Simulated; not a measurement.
Two free-standing sheets computed with a plane-wave code: MoS₂ (2H monolayer, relaxed with r2SCAN, a = 3.184 Å); WSe₂ (2H monolayer, relaxed with r2SCAN, a = 3.314 Å). These are one-electron levels of isolated sheets against the vacuum level; interface dipoles and quasiparticle corrections are left out. Calculated for a static, non-magnetic cell.

```
    level  MoS2 valence top (eV)  MoS2 conduction bottom (eV)  WSe2 valence top (eV)  WSe2 conduction bottom (eV)
      PBE                  -5.91                        -4.32                  -5.12                        -3.59
   r2SCAN                  -6.11                        -4.43                  -5.33                        -3.68
    HSE06                  -6.39                        -4.29                  -5.50                        -3.51
HSE06+SOC                  -6.31                        -4.30                  -5.18                        -3.53
     PBE0                  -6.75                        -3.97                  -5.83                        -3.19
```

Question: Work out the band offsets of the pair with HSE06+SOC.

Answer: Valence offset: -5.18 − (-6.31) = 1.13 eV, with WSe₂ on top. Conduction offset: |-4.30 − (-3.53)| = 0.77 eV, with MoS₂ lower.

Question: Which type of alignment is that, and where do carriers collect?

Answer: Type II: holes collect in WSe₂ and electrons in MoS₂, across an interlayer gap of -4.30 − (-5.18) = 0.88 eV. All levels in the table give this type.

Question: What is the lattice mismatch?

Answer: (3.314 − 3.184)/3.184 = +4.1 %, so a stack forms a moiré pattern or strains both layers.

Question: Do the edges of WSe₂ straddle the water redox levels at pH 0, −4.44 and −5.67 eV?

Answer: The conduction bottom, -3.53 eV, lies 0.91 eV above H⁺/H₂, and the valence top, -5.18 eV, 0.49 eV above O₂/H₂O: no.

Only the levels marked +SOC include spin-orbit coupling.

The meshes of the hybrids are coarse, so their gaps aren't converged to the digits shown.

Time and hardware: 14 timed runs behind this (inputs of 3 atoms) took 5.4 to 80 s of wall time each (median 38 s), on 2 threads of AMD EPYC 7R13 (Zen 3), plus one NVIDIA H100 GPU for 10 of the runs. For example: PBE band structure (2 runs), 5.4 to 10 s each on 2 threads; r2SCAN relaxation (2 runs), 18 to 33 s each on one NVIDIA H100 GPU, with 2 threads; PBE relaxation (2 runs), 21 to 44 s each on one NVIDIA H100 GPU, with 2 threads; PBE0 single point (2 runs), 47 to 73 s each on one NVIDIA H100 GPU, with 2 threads. This isn't a like-for-like benchmark. The hosts were shared with other jobs. The program was a development build.
